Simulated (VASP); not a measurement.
Crystal: Ga2SbAs.

```
As Ga Sb
1.0
     4.05399    0.00000    0.00000
     0.00000    4.05399    0.00000
     0.00000    0.00000    5.73320
As Ga Sb
1 2 1
Cartesian
  0.0000 0.0000 0.0000
  0.0000 2.0270 4.2999
  2.0270 0.0000 1.4333
  2.0270 2.0270 2.8666
```

The cell was built by a generator and needn't be a form met in nature.

```yaml
Program: VASP 6.6.1
Task: relaxation of cell and atoms
Functional: PBE
Potentials_or_basis: VASP PAW PBE potentials, release 64 (As, Ga_d, Sb)
Cutoff: 600 eV
k_mesh: 6 × 6 × 4
Occupations: fermi-dirac, width 0.02 eV
Spin: no spin polarisation
```

At the start: pressure 9.9 GPa; volume 23.56 Å³/atom.

Q: How do energy, volume and symmetry change on relaxing?

A: Over 7 steps the energy falls by 124.0 meV/atom and the volume is 26.90 Å³/atom (+14.2 %); space group P-4m2 (No. 115, to 0.05 Å).

Step by step:
```csv
step,energy change (eV),largest force (eV/Å),pressure (GPa),volume (Å³)
1,0.0000,1.5516,9.90,94.22
2,-0.4106,0.1813,-3.00,115.50
3,-0.4721,0.4782,-0.49,108.89
4,-0.4903,0.2423,-0.18,108.02
5,-0.4959,0.0083,0.15,107.19
6,-0.4959,0.0189,0.13,107.22
7,-0.4961,0.0031,-0.02,107.58
```

Final structure:
```cif
data_structure
_symmetry_space_group_name_H-M 'P 1'
_symmetry_Int_Tables_number 1
_cell_length_a 4.2413
_cell_length_b 4.2413
_cell_length_c 5.9805
_cell_angle_alpha 90.000
_cell_angle_beta 90.000
_cell_angle_gamma 90.000
_cell_volume 107.58
loop_
_atom_site_label
_atom_site_type_symbol
_atom_site_fract_x
_atom_site_fract_y
_atom_site_fract_z
_atom_site_occupancy
As1 As 0.00000 0.00000 0.00000 1
Ga1 Ga 0.00000 0.50000 0.76702 1
Ga2 Ga 0.50000 0.00000 0.23298 1
Sb1 Sb 0.50000 0.50000 0.50000 1
```

Cost: the PBE cell relaxation behind this (4 atoms in its input) took 5.3 min of wall time on one MPI rank of Intel Xeon Platinum 8488C (Sapphire Rapids). The command was `mpirun -np 1 vasp_std > vasp.out`. The host was shared with other jobs, which can slow a run.
